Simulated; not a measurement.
All numbers below come from DFT PBE, scalar-relativistic, plane waves, PAW. Cutoff 420 eV, Γ-centred meshes of about 0.25 Å⁻¹ or finer for metals and 0.3 Å⁻¹ for insulators (2π included), Gaussian smearing. No spin polarisation.

These are static total energies at zero pressure.

Compare these two cells of BiO, each relaxed at this level.

A.

```yaml
crystal:
  lattice:
    - [5.79129, 0.00000, 0.00000]
    - [0.00000, 5.92062, 0.00000]
    - [0.00000, 0.00000, 4.55367]
  atoms:
    - { symbol: Bi, position: [0.25110, 0.98100, 0.25000] }
    - { symbol: Bi, position: [0.74890, 0.48100, 0.25000] }
    - { symbol: Bi, position: [0.74890, 0.01900, 0.75000] }
    - { symbol: Bi, position: [0.25110, 0.51900, 0.75000] }
    - { symbol: O, position: [0.87034, 0.09382, 0.25000] }
    - { symbol: O, position: [0.12966, 0.59382, 0.25000] }
    - { symbol: O, position: [0.12966, 0.90618, 0.75000] }
    - { symbol: O, position: [0.87034, 0.40618, 0.75000] }
```

B.

```yaml
crystal:
  lattice:
    - [3.37727, 0.00000, 0.00000]
    - [0.00000, 12.07000, 0.00000]
    - [0.00000, 0.00000, 3.89114]
  atoms:
    - { symbol: Bi, position: [0.24750, 0.63105, 0.50000] }
    - { symbol: Bi, position: [0.74750, 0.86895, 0.00000] }
    - { symbol: Bi, position: [0.25250, 0.13105, 0.00000] }
    - { symbol: Bi, position: [0.75250, 0.36895, 0.50000] }
    - { symbol: O, position: [0.41255, 0.82717, 0.50000] }
    - { symbol: O, position: [0.91255, 0.67283, 0.00000] }
    - { symbol: O, position: [0.08745, 0.32717, 0.00000] }
    - { symbol: O, position: [0.58745, 0.17283, 0.50000] }
```

Question: Which would you expect to be lower, and how large is the difference?

Answer: A is lower, by 22 meV/atom. A has space group Pbcm (No. 57), 19.5 Å³/atom and no gap on its mesh; B has space group Pnnm (No. 58), 19.8 Å³/atom and no gap. Counting O atoms around Bi (those within 1.25 times the shortest such distance or 1.15 times the sum of covalent radii, 1.27 where that leaves under three), A has Bi 4 and B has Bi 3. In A, around Bi lie 4 O at 2.30–2.42 Å; around O lie 4 Bi at 2.30–2.42 Å. In B, around Bi lie 3 O at 2.31–2.43 Å; O has 3 Bi at 2.31–2.43 Å. Both come from trial cells of a structure search, whose lowest cell (P-3m1, 21.5 Å³/atom) lies 92 meV/atom below the lower of the two.

The k mesh leaves some 4 meV/atom of noise in the energy of each metallic cell. These runs have no spin–orbit coupling, which can matter for Bi. Cells relaxed within their symmetry can be saddle points. Some structure types and database cells were kept out of the candidates from the start, so a known form may be missing.

Time and hardware: 3 of the runs behind this (PBE cell relaxation; inputs of 8 to 12 atoms) needed 3.1 to 17 min of wall time each, on one thread of Arm Neoverse V1. Launch command: `dft run input.yaml --threads 1 --pin off --max-ram 2560MiB --backend cpu --events-out ev --progress --plain --runs-dir out`. The hosts were shared with other jobs. The program was a development build.
